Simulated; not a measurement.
An input:

```yaml
crystal:
  lattice:
    - [0.0, 1.997423618, 1.997423618]
    - [1.997423618, 0.0, 1.997423618]
    - [1.997423618, 1.997423618, 0.0]
  atoms:
    - { symbol: Ge, position: [0.0, 0.0, 0.0] }
hamiltonian:
  xc: lda
  pseudopotentials:
    kind: paw
    paw:
      Ge: "pseudopotentials/Ge.paw"
basis:
  ecutwfc: 420
  fft_grid_basis: typed
kpoints:
  mp_grid: { grid: [15, 15, 15], shift: [0, 0, 0] }
magnetization:
  spin_polarized: false
scf:
  occupations: { method: fermi_dirac, width: 0.1 }
  lower_state_search: "off"
output:
  stress: true
```

Output

```
Warning: the record states the generating functional pbe (its physics header spells it `PBE`), which answers neither for hamiltonian.xc's functional nor for the lda family's — results may be inconsistent (PPs are generated against a specific XC)
Engine: dft, x86_64-unknown-linux-gnu
Pseudopotentials: kind: paw
Pseudopotential: Ge, paw, valence charge 14, recommended cutoff 420 eV (normal) 
Functional definition: SPW92
  exchange = slater_x
  correlation = pw_c
Crystal: 1 atoms, lattice volume = 15.938 Å³
Basis set: ecut = 420 eV, 331 PW (Γ)
Bands: 11, of which v1, the nominal top of the filled ones, is band 7 counted from 1 (6 counted from 0)
Symmetry: 48 space group operations
Space group: Fm-3m (ITA 225), of the structure as read, at distance tolerance 2.5e-5 Å
k-points: 120 of 3375
Non-local potential: Ge, projectors of the file, l = 0: 2, l = 1: 2, l = 2: 3, l = 3: 1
PAW form: soft (Blöchl's): semilocal exchange-correlation on the pseudo side does not see the compensation charge
PAW frozen core: Ge, regenerated for the run's functional, and the local potential with it (the file was generated under x = pbe(κ = 0.804, μ = 0.2195149727645171), c = pbe(β = 0.06672455060314922))
PAW one-centre angular grid: Ge, 590 points (default); XC on 64 Gauss nodes
Initial density: superposition of atomic densities (neutral atoms: chi_scale 0, normalization atom), corrected by the library's trained network
Initial wavefunctions: pseudopotential atomic-orbital guess
Functional: x = slater, c = lda
SCF iter   1: F=—  HF=-4215.331877 eV  |F-HF|=—  |Δ(HF+E_count)|=         —  Δρ=6.40e-3  dr2=2.91e-3  ethr=1.77e-3  ⟨swp⟩=5.0  Hψ=7185  notcnv=0
SCF iter   2: F=—  HF=-4215.330538 eV  |F-HF|=—  |Δ(HF+E_count)|=   1.34e-3  Δρ=2.93e-3  dr2=5.72e-4  ethr=2.08e-5  ⟨swp⟩=1.0  Hψ=2280  notcnv=0
SCF iter   3: F=—  HF=-4215.330307 eV  |F-HF|=—  |Δ(HF+E_count)|=   2.30e-4  Δρ=9.51e-5  dr2=1.02e-6  ethr=4.09e-6  ⟨swp⟩=2.0  Hψ=2133  notcnv=0
SCF iter   4: F=—  HF=-4215.330307 eV  |F-HF|=—  |Δ(HF+E_count)|=   1.23e-7  Δρ=1.80e-4  dr2=2.57e-6  ethr=7.29e-9  ⟨swp⟩=2.0  Hψ=2151  notcnv=0
iter 5 did not close the SCF: its close was put off for the readings that it lacked (scf_convergence_deferred on its scf_iter line)
SCF iter   5: F=-4215.330304 eV  HF=-4215.330304 eV  |F-HF|=1.15e-7  |Δ(HF+E_count)|=   3.68e-6  Δρ=2.57e-5  dr2=4.85e-8  ethr=7.29e-9  ⟨swp⟩=2.0  Hψ=2134  notcnv=0
SCF iter   6: F=-4215.330304 eV  HF=-4215.330304 eV  |F-HF|=1.94e-10  |Δ(HF+E_count)|=   5.14e-8  Δρ=1.17e-6  dr2=8.77e-11  ethr=3.46e-10  ⟨swp⟩=2.0  Hψ=4442  notcnv=0
SCF 1 converged in 6 iterations: F = -4215.330304 eV  dr2 = 8.77e-11
SCF converged after 6 iterations
Free energy (F): -4215.330304 eV
Harris-Foulkes:  -4215.330304 eV  (|F-HF|=1.94e-10)
Internal energy: -4215.315484 eV  (E = F + TS)
E sigma→0 (E₀):  -4215.322894 eV
Entropy (-TS):   -0.014820 eV (-14.820 meV/atom)
Fermi energy:    13.670959 eV
--- Per-component energies (eV) ---
  E_band       = -82.497137
  E_kinetic    = 113.592011
  E_local      = -1993.364745  (includes V_loc(G=0)·N_el)
  E_nonlocal   = 418.685412
  E_hartree    = 877.978904
  E_xc         = -76.847810
  E_vxc        = -67.129076  (∫ρ·V_xc dr)
  E_paw        = -1937.682151  (= ΣΔE_a)
  E_vpaw       = -310.239511  (= ΣTr[D̂ρ^β])
  E_aug_tail   = 0.000422  (compensation charges beyond the density's cutoff)
  E_ewald      = -1619.585853
  E_core_change = 1.908326  (= ΣΔE_core)
  E_smearing   = -0.014820  (= −TS)
  E_closure    = -0.000000  (closes the sum)
  Σ components = -4215.330304   (vs F -4215.330304, Δ=0.00e0)
--- Stress (GPa, compression-positive) ---
       13.303235       0.000000      -0.000000
        0.000000      13.303235      -0.000000
       -0.000000      -0.000000      13.303235
  P = ⅓ Tr σ = 13.3032 GPa (133.032 kbar)
```

Run time: the run behind this took 0.45 s of wall time on 2 threads (processor not recorded). The program was a development build.
